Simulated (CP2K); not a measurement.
Crystal: CuO.

```
CELL_PARAMETERS angstrom
3.29123 0.00000 0.00000
1.64562 2.85029 0.00000
1.64562 0.95010 2.68728
ATOMIC_POSITIONS crystal
Cu 0.00000 0.00000 0.00000
O 0.25000 0.25000 0.25000
```

Measurements of this composition are mostly on another form, of space group No. 15.

| Item | Value |
| --- | --- |
| Program | CP2K 2026.2 |
| Task | relaxation of cell and atoms |
| Functional | PBE |
| Potentials or basis | POTENTIAL_UZH Cu GTH-PBE-q11, O GTH-PBE-q6; DZVP-MOLOPT-PBE-GTH basis |
| Density cutoff | 8163 eV |
| k mesh | 8 × 8 × 8 |
| Occupations | fermi-dirac, width 0.05 eV |
| Spin | no spin polarisation |

At the start: pressure -7.8 GPa; volume 12.60 Å³/atom.

Task: How do energy, volume and symmetry change on relaxing?

Result: Over 6 steps the energy falls by 20.8 meV/atom and the volume is 11.79 Å³/atom (-6.5 %); space group R3m (No. 160, to 0.05 Å).

The path:
```csv
step,energy change (eV),largest force (eV/Å),volume (Å³)
1,0.0000,0.0000,25.21
2,-0.0053,0.0028,25.10
3,-0.0404,0.0968,23.36
4,-0.0417,0.0773,23.60
5,-0.0417,0.0791,23.57
6,-0.0417,0.0791,23.57
```

Final structure:
```
Cu O
1.0
     3.23425    0.00000    0.00000
     1.64559    2.78449    0.00000
     1.64559    0.95007    2.61749
Cu O
1 1
Direct
  0.00000 0.00000 0.00000
  0.25000 0.25000 0.25000
```

Caveat: the basis of atomic orbitals isn't converged, which shifts pressures, moduli and gaps; the run breaks the cell's symmetry a little; an odd number of electrons without spin polarisation forces a metal; a magnetic or distorted state may lie lower; the run has no spin polarisation.

A run of the PBE cell relaxation behind this (2 atoms in its input) needed 9.7 min of wall time on 2 threads of Intel Xeon Platinum 8259CL (Skylake/Cascade Lake). The command was `OMP_NUM_THREADS=2 cp2k.psmp -i cuo_vcrelax.inp -o cuo_vcrelax.out`. The host was shared, so the time is rough.
